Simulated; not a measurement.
# BiF3-type LuH3

The computed numbers are results of PBEsol, scalar-relativistic (no spin polarisation) in a plane-wave PAW code at 420 eV, 10×10×10 k-mesh, Gaussian smearing of 0.05 eV; PAW files: the program's generated set soft_2.

```xyz
4
Lattice="0.0000 2.4690 2.4690 2.4690 0.0000 2.4690 2.4690 2.4690 0.0000" Properties=species:S:1:pos:R:3 pbc="T T T"
Lu    0.0000    0.0000    0.0000
H     2.4690    2.4690    2.4690
H     1.2345    1.2345    1.2345
H     3.7035    3.7035    3.7035
```

The cell came from substitution into a structure type; whether the compound takes it is for experiment to say.

The cell has space group Fm-3m (read at 0.01 Å). In it the stress is -0.04, -0.04, -0.04, 0.00, 0.00, 0.00 GPa and the largest force component 0.000 eV/Å. Each change below starts from this cell, without further relaxation. Stress is in GPa, positive in compression, in the order xx, yy, zz, yz, xz, xy; energies are counted from the cell above and are free energies with the smearing's entropy, which match forces and stress in a metal.

Question: What happens when atom 4 (H) is moved by 0.12 Å along z?

Answer: The energy changes by 30.2 meV per cell, and the force on it along the shift is -0.503 eV/Å (−F/u = 4.19 eV/Å²). Stress: 0.36, 0.36, 0.06, 0.00, 0.00, 0.96.
```tsv
atom	Fx (eV/Å)	Fy	Fz
Lu1	0.000	0.000	0.248
H2	0.000	0.000	0.176
H3	0.000	0.000	0.079
H4	0.000	0.000	-0.503
```
In a harmonic crystal the energy would rise by −½F·u = ½ × 4.19 × 0.12² eV = 30.2 meV, which matches.

Question: What stress follows from an engineering strain of 1 % in xx, atoms carried along?

Answer: -0.95, -1.17, -1.17, 0.00, 0.00, 0.00 GPa; the energy changes by 0.9 meV per cell.
The stress across the strain changes more than along it (C12 over C11 with clamped atoms), which a stable cubic crystal can't show: the cell is unstable or the mesh too coarse.
The change of the stress over the strain gives a clamped-atom stiffness of about 91 GPa for this component, a secant value that lies under the elastic constant in tension and over it in compression, by several per cent for each per cent of strain.

For elements this heavy, spin–orbit coupling would shift levels and gaps; it isn't included here.

Run times: 3 timed runs behind this (PBEsol single point; inputs of 4 atoms) needed 1.3 to 2.6 s of wall time each, on 4 threads (processor not recorded). Launch command: `dft run input.yaml --threads 4 --pin off --max-ram 4096MiB --backend cpu --events-out ev --progress --plain --runs-dir out`. The program was a development build.
